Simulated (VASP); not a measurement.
# PbO₂: relaxation of the cell

PbO₂, P4_2/mnm (no. 136), 6 atoms in the cell. R2SCAN; PAW potentials Pb_d_GW, O_GW (PBE set).

What the run is for: choice of potentials; Relaxation passes: 2.

## Input

INCAR.step1:
```
SYSTEM = PbO2
  METAGGA = R2SCAN
  ISMEAR = 0
  SIGMA = 0.03
  LWAVE = .False.
  LCHARG = .False.
  NSW = 60
  PREC = Accurate
  LASPH = .True.
  LREAL = .False.
  ALGO = Normal
  EDIFF = 1E-7
  NELM = 120
  GGA_COMPAT = .False.
  IBRION = 2
  ISIF = 3
  EDIFFG = -0.005
  NELMIN = 4
  ENCUT = 690
  EFERMI = MIDGAP
  LMIXTAU = .True.
  KPAR = 8
```

INCAR.step3, as INCAR.step1 but for:
```
- NSW = 60
- IBRION = 2
- ISIF = 3
- EDIFFG = -0.005
- NELMIN = 4
+ ISIF = 2
```

KPOINTS:
```
k-points
0
Gamma
  5 5 7
```

POSCAR.step1:
```
PbO2
1.0
    4.9949598700      0.0000000000      0.0000000000
    0.0000000000      4.9949598700      0.0000000000
    0.0000000000      0.0000000000      3.4090009600
Pb O
2 4
Direct
    0.5000000000      0.5000000000      0.5000000000
    0.0000000000      0.0000000000      0.0000000000
    0.6925710400      0.6925710400      0.0000000000
    0.8074289600      0.1925710400      0.5000000000
    0.1925710400      0.8074289600      0.5000000000
    0.3074289600      0.3074289600      0.0000000000
```

Commands (each step's output is kept before the next begins):
```
cat potpaw_PBE.64/Pb_d_GW/POTCAR potpaw_PBE.64/O_GW/POTCAR > POTCAR
cp INCAR.step1 INCAR
cp POSCAR.step1 POSCAR
mpirun -np 8 vasp_std > vasp.out
cp CONTCAR POSCAR
mpirun -np 8 vasp_std > vasp.out
cp CONTCAR POSCAR
cp INCAR.step3 INCAR
mpirun -np 8 vasp_std > vasp.out
```

## Result

- Volume (A^3): 84.621
- Pressure left (GPa): 0.01
- Ionic steps: 9
- SCF steps in all: 121

Ionic steps, the passes one after another, each with its plane waves set up anew:

| Step | Energy (eV) | Largest force (eV/A) | Volume (A^3/atom) | Pressure (GPa) | SCF steps |
|---|---|---|---|---|---|
| 1 | -141.94077 | 0.0154 | 14.1755 | -0.66 | 22 |
| 2 | -141.94095 | 0.0256 | 14.0565 | 0.61 | 12 |
| 3 | -141.94155 | 0.0208 | 14.1123 | 0.02 | 10 |
| 4 | -141.94169 | 0.0059 | 14.1088 | -0.00 | 8 |
| 5 | -141.94171 | 0.0009 | 14.1074 | -0.01 | 6 |
| 6 | -141.94171 | 0.0111 | 14.1048 | -0.02 | 8 |
| 7 | -141.94171 | 0.0059 | 14.1059 | -0.01 | 7 |
| 8 | -141.94172 | 0.0031 | 14.1035 | 0.00 | 6 |
| 9 | -141.94091 | 0.0028 | 14.1035 | 0.01 | 21 |

The volume after each pass is 14.1035, 14.1035 A^3/atom.

VASP 6.6.1 took 627 s on 8 cores (AMD EPYC 7R13 (Zen 3)), a shared host.
